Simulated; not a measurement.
The computed numbers are results of PBEsol, scalar-relativistic (no spin polarisation) in a plane-wave PAW code at 600 eV, 6×6×6 k-mesh, Gaussian smearing of 0.05 eV. The datasets are the program's generated set soft_2.

The calculation on TlX, where X is one element, gave:

```json
{"Space group": "Cmcm (No. 63)", "Conventional cell": "a = 4.684 Å, b = 12.902 Å, c = 5.127 Å, α = 90.00°, β = 90.00°, γ = 90.00°", "Volume": "38.74 Å³/atom", "Band gap": "1.33 eV (band path included; the mesh alone gives 1.45 eV)", "Smallest direct gap": "1.33 eV", "Formation energy from the elements (0 K, uncorrected)": "-0.47 eV/atom"}
```

Sites: Tl on 4c, X on 4c.

Task: Which element is X?
A. At
B. Bi
C. Fr

Result: A. X is At, so the compound is TlAt.

The start was a prototype's sites filled with these elements, not a measured cell.

Semilocal functionals underestimate band gaps, commonly by a third or more. For elements this heavy, spin–orbit coupling would shift levels and gaps; it isn't included here. The cutoff lies a little under the one recommended for one of the datasets.

A run of the PBEsol single point behind this (4 atoms in its input) took 50 s (wall time) on 4 threads of Arm Neoverse V1. Command: `dft run input.yaml --threads 4 --pin off --max-ram 4096MiB --backend cpu --events-out ev --progress --plain --runs-dir out`. The host was shared, so the time is rough. The program was a development build.
